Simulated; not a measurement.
The calculation used DFT PBE, scalar-relativistic, plane waves, PAW. All cells share a 420 eV cutoff and Γ-centred k meshes spaced at most about 0.3 Å⁻¹ (about 0.25 or finer for metals, 2π included). No spin polarisation.

Each guess is relaxed in cell and atoms at zero pressure, on a coarse mesh first where it starts far from rest and then on a converged one. The steps can't lower the symmetry of the start, but it can rise. Energies are static (0 K, no zero-point motion).

Two unrelaxed guesses for BPd₄:

Guess 1.

```xyz
5
Lattice="-2.7630 2.7630 2.7630 2.7630 -2.7630 2.7630 2.7630 2.7630 -2.7630" Properties=species:S:1:pos:R:3 pbc="T T T"
B     0.0000    0.0000    0.0000
Pd    0.9660    0.9660    0.9660
Pd   -1.7971    1.7971    1.7971
Pd    1.7971    1.7971   -1.7971
Pd    1.7971   -1.7971    1.7971
```

Guess 2.

```xyz
5
Lattice="-2.6887 2.6887 2.6887 2.6887 -2.6887 2.6887 2.6887 2.6887 -2.6887" Properties=species:S:1:pos:R:3 pbc="T T T"
B     0.0000    0.0000    0.0000
Pd    1.3444    1.3444    1.3444
Pd    1.3444    1.3444   -1.3444
Pd    1.3444   -1.3444    1.3444
Pd   -1.3444    1.3444    1.3444
```

Problem. Which guess leads to the lower structure, and by how much?

Solution. Guess 1 ends lower, by 40 meV/atom. Guess 1: I-43m at 16.9 Å³/atom → I-43m at 15.5 Å³/atom; Guess 2: Im-3m at 15.6 Å³/atom → Im-3m at 14.9 Å³/atom. Counting Pd atoms around B (those within 1.25 times the shortest such distance or 1.15 times the sum of covalent radii), the end of guess 1 has B 4 and the end of guess 2 has B 8. End of guess 1. Conventional cell: a = 5.371 Å. B has 4 Pd at 2.02 Å and 4 Pd at 2.64 Å; Pd is surrounded by 1 B at 2.02 Å, 1 B at 2.64 Å and 6 Pd at 2.73 Å. End of guess 2. Conventional cell: a = 5.303 Å. B is surrounded by 8 Pd at 2.30 Å; Pd is surrounded by 2 B at 2.30 Å and 6 Pd at 2.65 Å.

Ends held by symmetry can be saddle points. Neither end is the lowest form computed: that has space group P-6m2 (No. 187) and lies 162 meV/atom below the better end. Even the lowest of the cells shown lies +0.07 eV/atom against the elements. Some candidate types were left out of the draw beforehand, so a known form may be missing.
